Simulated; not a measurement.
# A strain series on GaSb (zincblende): uniaxial along [111], other directions held

GaSb in the zincblende structure, relaxed with r2SCAN, then strained (uniaxial along [111], other directions held; changes of length per length, axes as in the cell below) with the atoms relaxed again within the symmetry that is left. The symmetry is F-43m (No. 216, cubic); a = 6.132 Å in the conventional setting, 28.82 Å³ an atom. Around Ga lie 4 Sb at 2.66 Å; around Sb lie 4 Ga at 2.66 Å. No spin polarisation and no zero-point or thermal motion.

```xyz
2
Lattice="0.0000 3.0659 3.0659 3.0659 0.0000 3.0659 3.0659 3.0659 0.0000" Properties=species:S:1:pos:R:3 pbc="T T T"
Ga    0.0000    0.0000    0.0000
Sb    1.5329    1.5329    1.5329
```

Gaps are the least over each mesh (r2SCAN 8×8×8, HSE06 6×6×6 when unstrained) and the special points, which keep their unstrained names; stress is the change from the unstrained cell, compression positive.

```
strain (%)  gap, r2SCAN (eV)  gap, HSE06 (eV)  edges, HSE06  stress along the strain, r2SCAN (GPa)  energy rise, r2SCAN (meV/atom)
     -3.46             0.248            0.569         Γ → L                                  +4.17                            12.6
     -2.66             0.350            0.674         Γ → L                                  +3.15                             7.4
      -1.5             0.452            0.814             Γ                                  +1.74                             2.3
     -0.77             0.434            0.794             Γ                                  +0.88                             0.6
     -0.58             0.429            0.789             Γ                                  +0.66                             0.3
       0.0             0.414            0.772             Γ                                   0.00                             0.0
     +3.16             0.105            0.428             Γ                                  -3.25                             9.5
      +4.0                 –            0.337             Γ                                      –                               –
```

With HSE06 the edges change from Γ → L (indirect) to Γ (direct) between -2.66 and -1.5 %. With r2SCAN the edges change from Γ → L (indirect) to Γ (direct) between -2.66 and -1.5 %.

Spin-orbit coupling is left out, which matters wherever the heavy atoms make up the band edges.

The meshes of the hybrids are coarse, so their gaps aren't converged to the digits shown.

Wall times with 2 atoms in the input: r2SCAN single point (7 runs), 2.6 to 8.9 s each on 4 threads; HSE06 single point (8 runs), 31 s to 2.2 min each on 2 to 4 threads. They ran on Arm Neoverse V1 or Arm Neoverse V2 (where recorded). This isn't a like-for-like benchmark. Some hosts were shared, so the times are rough. The program was a development build.
